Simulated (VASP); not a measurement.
# KBr: relaxation under a pulling force, by pulling force on each of the two atoms

KBr, molecule in box, 2 atoms in the cell. PBE; PAW potentials K_sv, Br (PBE set).

| Pulling force on each of the two atoms (eV/A) | Distance of the two atoms at the start (A) | Distance after relaxation (A) |
|---|---|---|
| 0 | 2.848 | 2.838 |
| 0.3 | 2.848 | 2.926 |
| 0.6 | 2.848 | 3.052 |

## Input of the first row

INCAR:
```
PREC = Accurate ; ENCUT = 520
EDIFF = 1E-6 ; ISMEAR = 0
SIGMA = 0.01 ; LREAL = False
LASPH = True ; ALGO = Normal
NELM = 100 ; ISIF = 2
LWAVE = False ; LCHARG = False
IBRION = 2 ; NSW = 60
EDIFFG = -0.02 ; ISYM = 0
```

KPOINTS:
```
k-points
0
Gamma
  1 1 1
```

POSCAR:
```
KBr
1.0
   12.0000000000      0.0000000000      0.0000000000
    0.0000000000     10.0000000000      0.0000000000
    0.0000000000      0.0000000000     11.0000000000
K Br
1 1
Direct
    0.6021041700      0.4591400000      0.5586681800
    0.4000625000      0.5450600000      0.4475136400
```

Commands:
```
cat potpaw_PBE.64/K_sv/POTCAR potpaw_PBE.64/Br/POTCAR > POTCAR
mpirun -np 1 vasp_gam > vasp.out
```

Changes of the last row against the first:
```
+ EFOR = 0.51077 -0.18101 0.25759 -0.51077 0.18101 -0.25759
```

VASP 6.6.1 took 92 s on 1 core (AMD EPYC 9R45 (Zen 5)), a shared host.
